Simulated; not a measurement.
**Structure search for HfB₃N**

The calculation used DFT PBE, scalar-relativistic, plane waves, PAW. Settings: cutoff 420 eV, Γ-centred meshes spaced at most about 0.3 Å⁻¹, and about 0.25 Å⁻¹ or finer for metals (2π included), Gaussian smearing. No spin polarisation.

Energies over the elements count from the elements' standard structures at the same level (N₂ as a molecule), with no fitted energy shifts.

These are static total energies at zero pressure. Larger cells and other orderings weren't all tried, so the list isn't exhaustive. These runs have no spin–orbit coupling, which can matter for Hf.

Invented guesses were relaxed alike, and ends that match in structure were merged. ΔE counts from the first row. Coordination counts B or Hf atoms around N (for each partner element, those within 1.25 times its shortest distance or 1.15 times the sum of covalent radii, where it is the nearest in units of that sum or under 1.3; a plus sign parts groups by distance over the sum of covalent radii; the shortest distance is added where it exceeds 1.18 times the sum of covalent radii). The ends were matched against large subsets of the Crystallography Open Database and the Materials Project, so a missing match doesn't prove that a structure is unreported.

| # | reached from | type and space group | atoms | Å³/atom | coordination | ΔE (meV/atom) | gap on mesh (eV) | in databases |
| --- | --- | --- | --- | --- | --- | --- | --- | --- |
| 1 | NaNO3 type (R32) | R32 (No. 155) | 5 | 10.0 | N 5 | 0 | 0.00 | no match |
| 2 | random cell | P4/mmm (No. 123) | 5 | 11.1 | N 2 | 531 | 0.00 | no match |
| 3 | random cell | P6/mmm (No. 191) | 5 | 10.1 | N 2+6 | 1202 | 0.00 | no match |
| 4 | random cell | antiperovskite, Pm-3m (No. 221) | 5 | 9.4 | N 14 | 1458 | 0.00 | no match |
| 5 | SrNiO3 type (Pm-3m) | antiperovskite, Pm-3m (No. 221) | 5 | 17.7 | N 8 from 3.9 Å | 3244 | 0.00 | no match |

The lowest: Space group R32 (No. 155), trigonal, a = 6.288 Å, c = 4.394 Å. Around Hf lie 2 N at 2.20 Å and 12 B at 2.54–2.68 Å; around B lie 1 N at 1.53 Å, 2 B at 1.77 Å, 4 Hf at 2.54–2.68 Å and 2 B at 2.64 Å; around N lie 3 B at 1.53 Å and 2 Hf at 2.20 Å. Its energy over the elements is −0.19 eV/atom. It lies below the elements, which doesn't yet make it stable against other compounds or structures. An observed structure of this formula, if there is one, may be missing.

```xyz
5
Lattice="3.1439 1.8152 1.4647 -3.1439 1.8152 1.4647 0.0000 -3.6303 1.4647" Properties=species:S:1:pos:R:3 pbc="T T T"
Hf    0.0000    0.0000    0.0000
B    -0.7635    1.3224    2.1970
B    -0.7635   -1.3224    2.1970
B     1.5269    0.0000    2.1970
N     0.0000    0.0000    2.1970
```

The second: Space group P4/mmm (No. 123), tetragonal, a = 3.494 Å, c = 4.539 Å. Hf is surrounded by 2 N at 2.27 Å and 8 B at 2.58 Å; B on a site of symmetry 4mm has 2 B at 1.46–1.54 Å, 4 Hf at 2.58 Å and 4 N at 2.91 Å; B on a site of symmetry 4/mmm has 2 B at 1.54 Å and 4 N at 2.47 Å; around N lie 2 Hf at 2.27 Å, 4 B at 2.47 Å and 8 B at 2.91 Å. Counting B or Hf atoms around N, the first has N 5 and the second has N 2. The first and the second both hold B–B chains. Cells relaxed within their symmetry can be saddle points.

```cif
data_structure
_symmetry_space_group_name_H-M 'P4/mmm'
_symmetry_Int_Tables_number 123
_cell_length_a 3.4936
_cell_length_b 3.4936
_cell_length_c 4.5387
_cell_angle_alpha 90.000
_cell_angle_beta 90.000
_cell_angle_gamma 90.000
_cell_volume 55.39
loop_
_atom_site_label
_atom_site_type_symbol
_atom_site_symmetry_multiplicity
_atom_site_Wyckoff_symbol
_atom_site_fract_x
_atom_site_fract_y
_atom_site_fract_z
_atom_site_occupancy
Hf1 Hf 1 d 0.50000 0.50000 0.50000 1
B1 B 2 g 0.00000 0.00000 0.33871 1
B2 B 1 a 0.00000 0.00000 0.00000 1
N1 N 1 c 0.50000 0.50000 0.00000 1
```

Some candidate types were left out of the draw beforehand, so a known form may be missing.
